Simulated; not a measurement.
PbI₂ (CdI2 type), relaxed with r2SCAN+rVV10, was run in a plane-wave code under altered settings. All numbers are computed, without spin polarisation but where a row says otherwise.

```
CELL_PARAMETERS angstrom
4.56408 0.00000 0.00000
-2.28204 3.95261 0.00000
0.00000 0.00000 7.04751
ATOMIC_POSITIONS crystal
Pb 0.00000 0.00000 0.00000
I 0.33333 0.66667 0.26671
I 0.66667 0.33333 0.73329
```

The base run's other keys:
```yaml
kpoints:
  mp_grid: { grid: [6, 6, 4] }
hamiltonian:
  xc: pbesol
scf:
  occupations: { method: fixed }
  n_extra_bands: 4
```

It takes 6 iterations with 2489 plane waves at 420 eV and 24 k points, and leaves a mean stress of -0.46 GPa. The gap over this mesh is 2.132 eV. It ran on 4 threads of Arm Neoverse N1, on a shared host.

Outcomes, with energy and stress as changes against the base:
```tsv
setting	outcome	ΔF (meV/atom)	Δ mean stress (GPa)	gap on the mesh (eV)	iterations	wall time
scf.n_extra_bands: 24	converged	0.0	0.00	2.132	6	3.4 s
scf.eigensolver.kind: dense	refused	–	–	–	–	0.31 s
scf.occupations: methfessel_paxton 0.05	converged	0.0	0.00	2.132	6	2.4 s
kpoints.mp_grid.grid: [4, 4, 4]	converged	+1.6	+0.01	2.133	6	1.5 s
scf.convergence.dr2_threshold: 0.0001	converged, warned	0.0	0.0	2.132	6	2.5 s
basis.xc_grid: 1	converged	0.0	0.00	2.132	6	2.3 s
scf.occupations: gaussian 0.5	converged	0.0	0.00	2.132	6	2.4 s
basis.ecutwfc: 200	converged, warned	+7653	+0.48	2.248	7	1.1 s
scf.mixing.beta: 1.0	converged	0.0	0.00	2.132	6	2.3 s
accuracy: high	converged	0.0	0.00	2.132	9	3.1 s
scf.occupations: fermi_dirac 0.05	converged	0.0	0.00	2.132	6	2.4 s
basis.xc_grid: 3	converged	0.0	0.00	2.132	6	2.4 s
basis.ecutwfc: 900	converged	-1.1	0.00	2.132	6	5.8 s
hamiltonian.xc: pw91	refused	–	–	–	–	0.03 s
```
A dash marks a value that wasn't obtained or can't be compared. Stress is positive in compression. The base took 3.2 s.

- scf.eigensolver.kind: dense. The input is refused before any iteration. Error: memory limit exceeded: the `scf loop` phase needs 4.71 GiB against the run's memory maximum of 3.60 GiB; largest carriers: dense eigenproblem matrices 2.21 GiB, dense eigenproblem work in flight 1.92 GiB, unmodelled-tail allowance 0.36 GiB, projector tables 0.09 GiB, ion tables 0.04 GiB […]
- kpoints.mp_grid.grid: [4, 4, 4]. The free energy moves by +1.6 meV an atom, the mean stress by +0.01 GPa and the gap on the mesh by 0.000 eV (to 2.133). The mesh is too coarse.
- scf.convergence.dr2_threshold: 0.0001. It converges in 6 iterations, as the base does. Even so loose a threshold leaves the results unchanged here, which can't be counted on. Warned: force scf threshold loose, stress scf threshold loose.
- basis.ecutwfc: 200. 797 plane waves in place of 2489. The free energy moves by +7653 meV an atom, the mean stress by +0.48 GPa and the gap on the mesh by +0.116 eV (to 2.248). The basis is too small: these are errors of the cutoff. Warned: cutoff below recommended.
- basis.ecutwfc: 900. 7799 plane waves in place of 2489. The free energy moves by -1.1 meV an atom, the mean stress by 0.00 GPa and the gap on the mesh by 0.000 eV (to 2.132). The base cutoff was converged to that degree.
- hamiltonian.xc: pw91. The input is refused before any iteration. Error: YAML parse error: line 13 column 7: hamiltonian.xc: unknown variant `pw91`, expected one of […]

Within 1 meV an atom, 0.1 GPa and 0.005 eV of the base stay: scf.n_extra_bands: 24; scf.occupations: methfessel_paxton 0.05; scf.convergence.dr2_threshold: 0.0001; basis.xc_grid: 1; scf.occupations: gaussian 0.5; scf.mixing.beta: 1.0; accuracy: high; scf.occupations: fermi_dirac 0.05; basis.xc_grid: 3.

Spin-orbit coupling is left out; in compounds of Pb, Bi, Tl or Hg it can lower a gap by up to about 1 eV, split its edges or invert the bands.
